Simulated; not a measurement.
TlI (h-MgO type), relaxed with r2SCAN in a plane-wave code. The symmetry is P6_3/mmc (No. 194, hexagonal); conventional cell a = 5.986 Å, c = 7.031 Å, 54.54 Å³ an atom. Tl has 5 I at 3.46–3.52 Å; I has 5 Tl at 3.46–3.52 Å.

The axes x, y and z are those of this cell:
```yaml
crystal:
  lattice:
    - [5.98603, 0.00000, 0.00000]
    - [-2.99301, 5.18405, 0.00000]
    - [0.00000, 0.00000, 7.03075]
  atoms:
    - { symbol: Tl, position: [0.33333, 0.66667, 0.25000] }
    - { symbol: Tl, position: [0.66667, 0.33333, 0.75000] }
    - { symbol: I, position: [0.66667, 0.33333, 0.25000] }
    - { symbol: I, position: [0.33333, 0.66667, 0.75000] }
```

Unstrained: The PBE gap is direct at H: 2.807 eV. r2SCAN gives a direct gap of 3.224 eV at H. Meshes: PBE 6×6×4, r2SCAN 6×6×4. Strains are changes of length per length. After each strain the atoms were relaxed again with r2SCAN within the symmetry that the strain leaves, so tilts or polar shifts that break it weren't tested; points keep the names that they have in the unstrained zone. No spin polarisation. The prototype was imposed, so other structures may be more stable.

Problem. Apply biaxial -0.37 % in x and y, z held. How far does the gap move, against the unstrained cell?

Solution. PBE: the gap goes from 2.807 to 2.795 eV (-0.012 eV). r2SCAN: the gap goes from 3.224 to 3.212 eV (-0.012 eV). The r2SCAN energy rises by 0.2 meV an atom.

Spin-orbit coupling is left out; in compounds of Pb, Bi, Tl or Hg it can lower a gap by up to about 1 eV, split its edges or invert the bands.

Run times: 7 timed runs behind this (inputs of 4 atoms) took 7.1 s to 4 min of wall time each (median 34 s), on 2 to 4 threads (processor not recorded). Of these: PBE single point, 7.1 s on 4 threads; r2SCAN single point (2 runs), 14 to 34 s each on 2 to 4 threads; PBE band structure, 30 s on 2 threads; r2SCAN relaxation, 90 s on 2 threads; PBE relaxation, 99 s on 2 threads. This isn't a like-for-like benchmark. The program was a development build.
